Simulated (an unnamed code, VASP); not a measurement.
**SnS2: VASP beside the unnamed code**

```
CELL_PARAMETERS angstrom
7.40000 0.00000 0.00000
-3.70000 6.40859 0.00000
0.00000 0.00000 14.90000
ATOMIC_POSITIONS crystal
Sn 0.00000 0.00000 0.16443
Sn 0.00000 0.50000 0.16443
Sn 0.50000 0.00000 0.16443
Sn 0.50000 0.50000 0.16443
S 0.33333 0.16667 0.26175
S 0.16667 0.33333 0.06711
S 0.33333 0.66667 0.26175
S 0.16667 0.83333 0.06711
S 0.83333 0.16667 0.26175
S 0.66667 0.33333 0.06711
S 0.83333 0.66667 0.26175
S 0.66667 0.83333 0.06711
```

Alike in both runs: task relaxation of the atoms; functional PBE; k mesh 2 × 2 × 1; occupations fermi-dirac, width 0.02 eV; no spin polarisation.

|  | VASP | unnamed code |
| --- | --- | --- |
| version | VASP 6.6.1 | unnamed code |
| potentials or method | VASP PAW PBE potentials, release 64 (Sn_d, S) | scalar-relativistic, plane waves, PAW |
| plane-wave cutoff (eV) | 520 | 420 |
| valence electrons in the cell | 104 | 104 |

VASP gave:

| Property | Result |
| --- | --- |
| gap on the k mesh at the Fermi level, each at its own relaxed structure (eV) | 1.62 |
| energy change over the relaxation (meV/atom) | -2 |

Question: What did the unnamed code give for the same quantities?

Answer: gap on the k mesh at the Fermi level, each at its own relaxed structure (eV): 1.63; energy change over the relaxation (meV/atom): -2.

Caveats: the k mesh is coarse (spacing up to 0.49 Å⁻¹), so the values aren't converged; spin-orbit coupling is left out, which moves the levels of the heavy elements; without dispersion, layers of such crystals drift apart on relaxing, which shifts levels and gaps.

Run times:

- unnamed code: 15 s of wall time on 1 thread of an Arm Neoverse V2, started by `dft run input.yaml --threads 1 --pin off --max-ram 3072MiB --backend cpu --events-out ev --progress --plain --runs-dir out`.

Each run was timed once on a host shared with other jobs, which can slow it. The unnamed code's time covers its whole relaxation, of 3 steps. The unnamed code was a development build. These times show the scale of the cost.
